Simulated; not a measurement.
**What DFT gives for KBiS$_{2}$**

```xyz
4
Lattice="4.1414 0.0000 0.0000 -2.0707 3.5865 0.0000 -2.0707 1.1955 7.4548" Properties=species:S:1:pos:R:3 pbc="T T T"
Bi    0.0000    2.3910    3.7274
K     0.0000    0.0000    0.0000
S    -2.0707    3.5865    5.3344
S     2.0707    1.1955    2.1205
```

Single point with PBE, no spin polarisation. Cutoff 420 eV, PAW datasets, 7×7×7 Γ-centred k mesh, fermi-dirac filling (width 0.0175 eV).

**Band edges.** Within 0.7 eV of the edges, the states project mainly on S p (90 %) below the gap and on Bi p (65 %), S s (13 %) and S p (13 %) above it.
**Contacts.** Bi–S at 2.88 Å: least valence density 0.28 e/Å³ and ELF 0.35 there. K–S at 3.20 Å: least valence density 0.09 e/Å³ and ELF 0.06 there, a closed-shell (ionic or weak) contact. Both are smooth PAW fields, read partly inside the augmentation spheres.
**Forces.** The largest is on S3 (and as large on other atoms): 0.18 eV/Å, components (0.00, 0.00, -0.18). It makes 56° with the line to a nearest neighbour, Bi1 at 2.88 Å.
**Charges.** Bader charges in e: K +0.79, Bi +1.30, S -1.04. In the mean Bi gives up most and S takes most.
**Electronic structure.** The gap is 1.51 eV, indirect (the least direct gap found is 1.78 eV). A semilocal functional usually gives too small a gap.

Origin: a known structure type with other elements, at an estimated volume, so it need not be a known compound. Caveats: no spin-orbit coupling, which can shift this gap by tenths of an eV.

Run time: the run behind this (4 atoms in its input) took 30 s of wall time on one thread (processor not recorded). The program was a development build.
